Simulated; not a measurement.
Where the states of InCl lie

```cif
data_structure
_symmetry_space_group_name_H-M 'P 1'
_symmetry_Int_Tables_number 1
_cell_length_a 5.0517
_cell_length_b 5.0517
_cell_length_c 5.0517
_cell_angle_alpha 60.000
_cell_angle_beta 60.000
_cell_angle_gamma 60.000
_cell_volume 91.16
loop_
_atom_site_label
_atom_site_type_symbol
_atom_site_fract_x
_atom_site_fract_y
_atom_site_fract_z
_atom_site_occupancy
In1 In 0.00000 0.00000 0.00000 1
Cl1 Cl 0.25000 0.25000 0.25000 1
```

The runs use the primitive cell with vectors (0.000, 3.572, 3.572), (3.572, 0.000, 3.572), (3.572, 3.572, 0.000) Å, to which the k mesh refers.

The structure comes from a relaxation in the same program, started in the zincblende type, and has space group F-43m. Whether it is a known phase or the ground state wasn't checked.

Spin–orbit coupling is left out, though it moves levels of the heavy atoms by tenths of an eV or more.

Theory: DFT, PBE, all-electron LAPW, scalar-relativistic.

Numerical set-up: a Γ-centred 10×10×10 k mesh, Fermi–Dirac smearing of 0.05 eV, basis error target 0.25 meV/atom, no spin polarisation.

States per eV and cell, averaged over 0.6 eV, from -4.1 to 3.5 eV, with energies (bin centres) from the valence-band top; empty bins are left out. The partial columns, the largest 4 alone, are projections on Löwdin-orthogonalised atomic shells (those that the program's projection atoms carry: the occupied ones and, for some elements, an empty d or f shell; other empty shells have no column), summed over atoms of an element. Weights on diffuse s and p shells depend on that basis and aren't pure angular character.

| E (eV) | total | Cl 3p | In 5p | In 5s | Cl 3s |
| --- | --- | --- | --- | --- | --- |
| -3.9 | 2.88 | 1.23 | 0.06 | 1.57 | 0.01 |
| -3.3 | 0.44 | 0.16 | 0.01 | 0.26 | 0.01 |
| -2.7 | 1.62 | 1.34 | 0.25 | 0.02 | 0.00 |
| -2.1 | 5.07 | 4.55 | 0.48 | 0.01 | 0.00 |
| -1.5 | 0.18 | 0.12 | 0.01 | 0.05 | 0.00 |
| -0.9 | 0.90 | 0.47 | 0.07 | 0.34 | 0.02 |
| -0.3 | 2.24 | 1.18 | 0.08 | 0.94 | 0.02 |
| 2.7 | 0.50 | 0.01 | 0.43 | 0.01 | 0.03 |
| 3.3 | 2.65 | 0.25 | 2.16 | 0.07 | 0.09 |

Cost: the run behind this (2 atoms in its input) took 23 s (wall time) on one thread (processor not recorded). The command was `dft run input.yaml --threads 1 --pin off --max-ram 2048MiB --backend cpu --events-out ev --progress --plain --runs-dir out`. The program was a development build.
